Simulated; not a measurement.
# Equation of state of silicon, simple cubic

Theory: DFT, BLYP, plane waves (420 eV) with PAW, scalar-relativistic. (PAW data from PBE, frozen cores regenerated.)

The cell is scaled uniformly from the relaxed one, with fractional coordinates and shape fixed. Energies are extrapolated to zero smearing, pressures are those at the given smearing. Magnetic state: spin not included.

```json
{"V (Å³/atom)": "15.281", "E − E₀ (meV/atom)": "80.0", "P (GPa)": "13.69"}
{"V (Å³/atom)": "15.975", "E − E₀ (meV/atom)": "33.3", "P (GPa)": "8.16"}
{"V (Å³/atom)": "16.670", "E − E₀ (meV/atom)": "8.1", "P (GPa)": "3.75"}
{"V (Å³/atom)": "17.364", "E − E₀ (meV/atom)": "0.0", "P (GPa)": "0.25"}
{"V (Å³/atom)": "18.059", "E − E₀ (meV/atom)": "5.5", "P (GPa)": "-2.54"}
{"V (Å³/atom)": "18.753", "E − E₀ (meV/atom)": "21.8", "P (GPa)": "-4.74"}
{"V (Å³/atom)": "19.448", "E − E₀ (meV/atom)": "46.6", "P (GPa)": "-6.49"}
```

Question: Fit a third-order Birch-Murnaghan equation.

Answer: V₀ = 17.41 Å³/atom, B₀ = 77 GPa, B₀′ = 4.7.

Timing: 7 timed runs behind this (BLYP equation of state) took 0.49 to 0.72 s of wall time each (median 0.54 s), on 2 threads (processor not recorded). The program was a development build.
